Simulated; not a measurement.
The calculation used an electronic-structure code, DFT PBE, scalar-relativistic, plane waves, PAW. All cells share a 420 eV cutoff and Γ-centred k meshes spaced about 0.3 Å⁻¹ or finer (0.25 for metals, 2π included). No spin polarisation.

All energies are static (0 K, no zero-point motion).

Compare these two cells of Sc2Ta, each relaxed at this level.

A.

```yaml
crystal:
  lattice:
    - [3.11404, 0.00000, 0.00000]
    - [-1.55702, 2.69684, 0.00000]
    - [0.00000, 0.00000, 7.77759]
  atoms:
    - { symbol: Sc, position: [0.33333, 0.66667, 0.31372] }
    - { symbol: Sc, position: [0.66667, 0.33333, 0.68628] }
    - { symbol: Ta, position: [0.00000, 0.00000, 0.00000] }
```

B.

```yaml
crystal:
  lattice:
    - [3.12026, 0.00000, 0.00000]
    - [-1.56013, 2.70223, 0.00000]
    - [0.00000, 0.00000, 15.48040]
  atoms:
    - { symbol: Sc, position: [0.33333, 0.66667, 0.41436] }
    - { symbol: Sc, position: [0.66667, 0.33333, 0.58564] }
    - { symbol: Sc, position: [0.33333, 0.66667, 0.76479] }
    - { symbol: Sc, position: [0.66667, 0.33333, 0.23521] }
    - { symbol: Ta, position: [0.33333, 0.66667, 0.07821] }
    - { symbol: Ta, position: [0.66667, 0.33333, 0.92179] }
```

Task: Which would you expect to be lower, and how large is the difference?

Result: They are level within the accuracy (under 1 meV/atom apart). A has Sc and Ta ordered on fcc sites, space group P-3m1 (No. 164), 21.8 Å³/atom and no gap on its mesh; B has Sc and Ta ordered on hcp sites, space group P-3m1 (No. 164), 21.8 Å³/atom and no gap. Even the lower one lies +0.17 eV/atom against the reference forms of the elements (uncorrected), so neither is stable at this level. In A, around Sc lie 3 Ta at 3.03 Å, 6 Sc at 3.11 Å and 3 Sc at 3.41 Å; Ta has 6 Sc at 3.03 Å and 6 Ta at 3.11 Å. In B, Sc on its first site is surrounded by 12 Sc at 3.12–3.31 Å; around Sc on its second site lie 3 Ta at 3.03 Å and 9 Sc at 3.12–3.31 Å; Ta has 9 Ta at 3.02–3.12 Å and 3 Sc at 3.03 Å. Both come from trial cells of a structure search, whose lowest cell (Cmcm, 21.6 Å³/atom) lies 77 meV/atom below the lower of the two.

For metals, differences of a few meV/atom aren't resolved. These runs have no spin–orbit coupling, which can matter for Ta. A magnetic state wasn't ruled out in cells without spin, among them P-3m1 at 21.8 Å³/atom. Trial moments fell under 0.15 μB along the way in P-3m1; another start might hold them. Cells relaxed within their symmetry can be saddle points. Some structure types and database cells were kept out of the candidates from the start, so a known form may be missing.

Wall time of the runs with 3 to 6 atoms in the input, where recorded: PBE single point (2 runs), 12 to 24 s each; PBE cell relaxation (3 runs), 86 s to 2.4 min each. They ran on one thread of Intel Xeon at 2.5 GHz (Skylake/Cascade Lake). Launch command: `dft run input.yaml --threads 1 --pin off --max-ram 2560MiB --backend cpu --events-out ev --progress --plain --runs-dir out`. Each time covers all that its run computed. The hosts were shared with other jobs. The program was a development build.
